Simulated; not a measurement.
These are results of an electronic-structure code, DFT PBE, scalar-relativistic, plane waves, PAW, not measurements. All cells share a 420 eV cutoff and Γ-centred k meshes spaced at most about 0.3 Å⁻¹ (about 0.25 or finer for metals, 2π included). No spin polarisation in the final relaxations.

Each of these unrelaxed guesses is relaxed in cell and atoms within its symmetry. A guess keeps its type if space group and coordination stay and the shape of the cell changes little (axis ratios within about 15 %, angles within 6°); the volume may change.

1. Si2BiTe2

```
CELL_PARAMETERS angstrom
-3.20209 3.20209 3.12463
3.20209 -3.20209 3.12463
3.20209 3.20209 -3.12463
ATOMIC_POSITIONS crystal
Si 0.17448 0.17448 0.00000
Si 0.82552 0.82552 0.00000
Bi 0.50000 0.50000 0.00000
Te 0.50000 0.00000 0.50000
Te 0.00000 0.50000 0.50000
```

2. SnSe3

```
CELL_PARAMETERS angstrom
4.13862 0.00000 0.00000
-2.06931 3.58415 0.00000
0.00000 0.00000 7.93259
ATOMIC_POSITIONS crystal
Sn 0.00000 0.00000 0.00000
Se 0.00000 0.00000 0.71646
Se 0.00000 0.00000 0.28354
Se 0.00000 0.00000 0.50000
```

3. Sb2Se

```
CELL_PARAMETERS angstrom
3.42543 0.00000 0.00000
0.00000 3.42543 0.00000
0.00000 0.00000 7.06753
ATOMIC_POSITIONS crystal
Sb 0.50000 0.50000 0.29500
Sb 0.50000 0.50000 0.70500
Se 0.00000 0.00000 0.00000
```

4. Yb2B2Mo

```
CELL_PARAMETERS angstrom
4.97668 0.00000 0.00000
-2.48834 4.30993 0.00000
0.00000 0.00000 6.99491
ATOMIC_POSITIONS crystal
Yb 0.00000 0.00000 0.40570
Yb 0.00000 0.00000 0.59430
B 0.33333 0.66667 0.00000
B 0.66667 0.33333 0.00000
Mo 0.00000 0.00000 0.00000
```

5. Hf5Br

```
CELL_PARAMETERS angstrom
5.92780 0.00000 0.00000
-2.96390 5.13363 0.00000
0.00000 0.00000 5.34386
ATOMIC_POSITIONS crystal
Hf 0.67738 0.00000 0.50000
Hf 0.00000 0.67738 0.50000
Hf 0.32262 0.32262 0.50000
Hf 0.33333 0.66667 0.00000
Hf 0.66667 0.33333 0.00000
Br 0.00000 0.00000 0.00000
```

Question: Which guesses survive the relaxation?

Answer: Guesses 3 and 5 keep their type.

```csv
guess,kept,start group,end group,V start (Å³/atom),V end,"b/a and c/a, end over start",nearest neighbours start,nearest neighbours end
1,no,I4/mmm,I4/mmm,25.6,30.7,"1.00, 1.41","Bi 2, Si 2, Te 8","Bi 6, Si 1, Te 6"
2,no,P6/mmm,P6/mmm,29.4,24.4,"1.00, 1.75","Se 1/2, Sn 2","Se 2, Sn 8"
3,yes,P4/mmm,P4/mmm,27.6,27.6,"1.00, 0.91","Sb 5, Se 12","Sb 5, Se 12"
4,no,P6/mmm,P6/mmm,30.0,22.3,"1.00, 1.72","B 6, Mo 8, Yb 1","B 6, Mo 6, Yb 1"
5,yes,P-62m,P-62m,27.1,22.2,"1.00, 1.05","Br 12, Hf 12","Br 12, Hf 12"
```

Neighbours count within 15 % of an atom's shortest distance; end groups are read at 0.02 Å (0.05 Å in metals).

Spin–orbit coupling, which can matter for Bi, Hf, Sb and Te, is left out. In Si2BiTe2 I4/mmm an odd number of electrons in the primitive cell allows no gap without spin; a larger cell or a magnetic state could open one. A magnetic state wasn't ruled out in cells without spin, among them Si2BiTe2 I4/mmm, Hf5Br P-62m. The 4f shell of Yb is treated without a Hubbard U. Trial moments died out on the coarse mesh in Yb2B2Mo P6/mmm; another magnetic start might hold. Cells relaxed within their symmetry can be saddle points.

In counts of neighbours, a slash parts the counts of unlike sites.

Wall times, where recorded: PBE single point (2 runs, 5 atoms), 75 to 95 s each; PBE cell relaxation (5 runs, 3 to 6 atoms), 1.7 to 12 min each. They ran on one thread of various Arm Neoverse processors. Launch command: `dft run input.yaml --threads 1 --pin off --max-ram 2560MiB --backend cpu --events-out ev --progress --plain --runs-dir out`. The times give a sense of scale, and aren't a controlled comparison. The hosts were shared, and the program was a development build.
